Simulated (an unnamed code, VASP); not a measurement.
**Pd: VASP beside the unnamed code**

File INCAR:

```
  PREC = Accurate
  ENCUT = 520
  EDIFF = 1E-6
  ISMEAR = -1
  SIGMA = 0.08
  LREAL = False
  LASPH = True
  NELM = 60
  ALGO = Normal
  ISIF = 2
  LWAVE = False
  LCHARG = False
  GGA = PE
  NBANDS = 11
```

File KPOINTS:

```
regular mesh
0
Gamma
  15 15 15
```

Contents of POSCAR:

```
Pd
1.0
    2.2649005156      0.0000000000      0.0000000000
    0.0000000000      2.2649005156      0.0000000000
    0.0000000000      0.0000000000      2.2649005156
Pd
1
Direct
    0.0000000000      0.0000000000      0.0000000000
```

Input for the unnamed code:

```yaml
crystal:
  lattice:
    - [2.2649005156, 0.0, 0.0]
    - [0.0, 2.2649005156, 0.0]
    - [0.0, 0.0, 2.2649005156]
  atoms:
    - { symbol: Pd, position: [0.0, 0.0, 0.0] }
kpoints:
  mp_grid: { grid: [15, 15, 15] }
scf:
  occupations: { method: fermi_dirac, width: 0.08 }
hamiltonian:
  xc: pbe
  pseudopotentials: { kind: paw }
output:
  forces: true
  stress: true
  eigenvalues: true
  populations: true
```

Change from the starting cell: volume scaled by 0.65, PAW files.

Alike in both runs: task single point; functional PBE; k mesh 15 × 15 × 15; occupations fermi-dirac, width 0.08 eV; no spin polarisation.

|  | VASP | unnamed code |
| --- | --- | --- |
| version | VASP 6.6.1 | unnamed code |
| potentials or method | VASP PAW PBE potentials, release 64 (Pd) | PAW with the unnamed code's default frozen-core files, scalar-relativistic |
| plane-wave cutoff (eV) | 520 | 420 |
| valence electrons in the cell | 10 | 18 |

```tsv
	VASP	unnamed code	unnamed code less VASP
pressure (GPa)	159.2	162.2	+3.03
```

The two sets of potentials don't hold the same shells in valence.

Caveats: the cell as given lies far from equilibrium; so large a pressure means that the cell lies far from this level's equilibrium, or that cutoff or potentials fall short (VASP).

Run times:

|  | VASP | unnamed code |
| --- | --- | --- |
| wall time | not given | 1.8 s |
| run on | 1 core | 1 thread |
| processor | Intel Xeon 6975P-C (Granite Rapids) | Intel Xeon Platinum 8259CL (Skylake/Cascade Lake) |
| launch command | `mpirun -np 1 vasp_std > vasp.out` | `dft run input.yaml --threads 1 --pin off --max-ram 2048MiB --backend cpu --events-out ev --progress --plain --runs-dir out` |

Each time is that of a single run on a host shared with other jobs, which can slow it. A run may also have computed things that aren't shown. The unnamed code was a development build.
